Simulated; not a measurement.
## K3CoN6O12 with one atom moved — ¹⁷O NMR of the central transition

Cell: a structure deposited in the COD, relaxed with PBE at fixed cell and then changed (atom 18 (O) moved by 0.05 Å).

```xyz
22
Lattice="0.0000 5.2300 5.2300 5.2300 0.0000 5.2300 5.2300 5.2300 0.0000" Properties=species:S:1:pos:R:3 pbc="T T T"
K     2.6150    2.6150    2.6150
K     7.8450    7.8450    7.8450
K     5.2300    5.2300    5.2300
Co    0.0000    0.0000    0.0000
N     1.9454    5.2300    5.2300
N     8.5146    5.2300    5.2300
N     5.2300    1.9454    5.2300
N     5.2300    8.5146    5.2300
N     5.2300    5.2300    1.9454
N     5.2300    5.2300    8.5146
O     5.2300    2.5689    6.3072
O     5.2300    7.8911    6.3072
O     5.2300    7.8911    4.1528
O     5.2300    2.5689    4.1528
O     6.3072    5.2300    2.5689
O     6.3072    5.2300    7.8911
O     4.1528    5.2300    7.8911
O     4.1176    5.2582    2.5473
O     2.5689    6.3072    5.2300
O     7.8911    6.3072    5.2300
O     7.8911    4.1528    5.2300
O     2.5689    4.1528    5.2300
```

Atoms are numbered from 1 in the order listed; like atoms form one site, named after its first atom.

Method: Kohn–Sham DFT, PBE, plane waves and PAW, scalar-relativistic, collinear spin, 420 eV cutoff, Γ-centred 4×4×4 k-points, Fermi–Dirac smearing 0.02 eV. Start moments as typed (μB): 4 on each Co, none on the rest. The program fits them to the shells of the files, so those used differ somewhat.

¹⁷O has I = 5/2 and Q = -25.58 mb (Pyykkö 2018); at 11.7 T its Larmor frequency is ν₀ = 67.6 MHz. Only the quadrupole interaction is simulated: positions count from each site's isotropic chemical shift, and J coupling is left out, as are shift anisotropy and dipolar coupling, which fast spinning averages.

Question: What does the ¹⁷O spectrum (fast magic-angle spinning) show for each site?

Answer: 

| site | first shell | C_Q (MHz) | η | P_Q (MHz) | δ_QIS (ppm) | breadth (kHz) |
| --- | --- | --- | --- | --- | --- | --- |
| O11 | 1 N at 1.24 Å; also 1 Co at 2.79 Å, 3 K at 2.87–3.03 Å | 12.4 | 0.65 | 13.2 | -230 | 35.8 |
| O12 | 1 N at 1.24 Å; also 1 Co at 2.79 Å, 3 K at 2.87–3.03 Å | 12.4 | 0.66 | 13.2 | -229 | 35.7 |
| O15 | 1 N at 1.24 Å; also 1 Co at 2.79 Å, 3 K at 2.87–3.03 Å | 12.3 | 0.65 | 13.2 | -228 | 35.6 |
| O18 | 1 N at 1.27 Å; also 1 Co at 2.78 Å, 3 K at 2.90–3.04 Å | 12.5 | 0.71 | 13.5 | -240 | 37.2 |
| O20 | 1 N at 1.24 Å; also 1 Co at 2.79 Å, 3 K at 2.87–3.03 Å | 12.3 | 0.66 | 13.2 | -229 | 35.7 |

δ_QIS = −(ν_Q²/30ν₀²)[I(I+1) − 3/4](1 + η²/3) × 10⁶ ppm with ν_Q = 3|C_Q|/[2I(2I−1)]; it falls as 1/B₀² in ppm, and the breadth as 1/B₀ in kHz.

The broadest static pattern spans 119 kHz. The table holds for spinning faster than that; slower spinning leaves sidebands.

The atoms aren't relaxed after the move (largest force 1.1 eV/Å). The start moments die out, and the run ends without spin.

Cost: the run behind this (22 atoms in its input) took 5.6 min of wall time on one thread of Intel Xeon Platinum 8488C (Sapphire Rapids). Launch command: `dft run input.yaml --threads 1 --pin off --max-ram 3072MiB --backend cpu --events-out ev --progress --plain --runs-dir out`. The host was shared, and the program was a development build.
